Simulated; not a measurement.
LuAs in the zincblende structure, relaxed with r2SCAN: 5 runs in a plane-wave code, each a calculation of independent-particle optics. Space group F-43m (No. 216), cubic; conventional cell a = 6.311 Å, 31.42 Å³ an atom. Around Lu lie 4 As at 2.73 Å; around As lie 4 Lu at 2.73 Å. No magnetic order. The prototype was imposed, so other structures may be more stable.

```yaml
crystal:
  lattice:
    - [0.00000, 3.15538, 3.15538]
    - [3.15538, 0.00000, 3.15538]
    - [3.15538, 3.15538, 0.00000]
  atoms:
    - { symbol: Lu, position: [0.00000, 0.00000, 0.00000] }
    - { symbol: As, position: [0.25000, 0.25000, 0.25000] }
```

On meshes this coarse, single peaks can be features of the mesh. No local fields, no excitons; the zone sum runs over the cells of the mesh, and ε∞ includes the bands left out of the spectrum. Up to four peaks are listed, those above 15 % of the tallest and inside the complete range; the four can differ from row to row.

```csv
functional,k mesh,broadening (eV),scissors (eV),range (eV),direct gap on the mesh before scissors (eV),ε∞ xx,ε∞ yy,ε∞ zz,complete up to (eV),tallest peaks of mean ε₂ (eV)
PBE,6×6×6,0.1,0.00,0–13,1.65,8.31,8.31,8.31,13.0,3.75 4.40 5.85 6.15
r2SCAN,6×6×6,0.1,0.00,0–13,1.98,7.22,7.22,7.22,13.0,4.15 4.80 6.35 7.90
LDA,6×6×6,0.1,0.00,0–13,1.54,8.73,8.73,8.73,13.0,3.60 4.25 5.70 6.05
PBE,6×6×6,0.1,0.72 (to HSE06),0–13,1.65,7.24,7.24,7.24,13.0,4.45 5.10 6.55 6.90
PBE+SOC,6×6×6,0.1,0.00,0–13,1.63,8.32,8.32,8.32,13.0,3.90 4.35 5.80 7.00
```

Only the levels marked +SOC include spin-orbit coupling.

Run times: 5 timed runs behind this (inputs of 2 atoms) took 14 s to 2.9 min of wall time each (median 15 s), on 4 threads of Arm Neoverse V2. Launch command: `dft run input.yaml --threads 4 --pin off --max-ram 3686MiB --backend cpu --events-out ev --progress --plain --runs-dir out`. The hosts were shared with other jobs. The program was a development build.
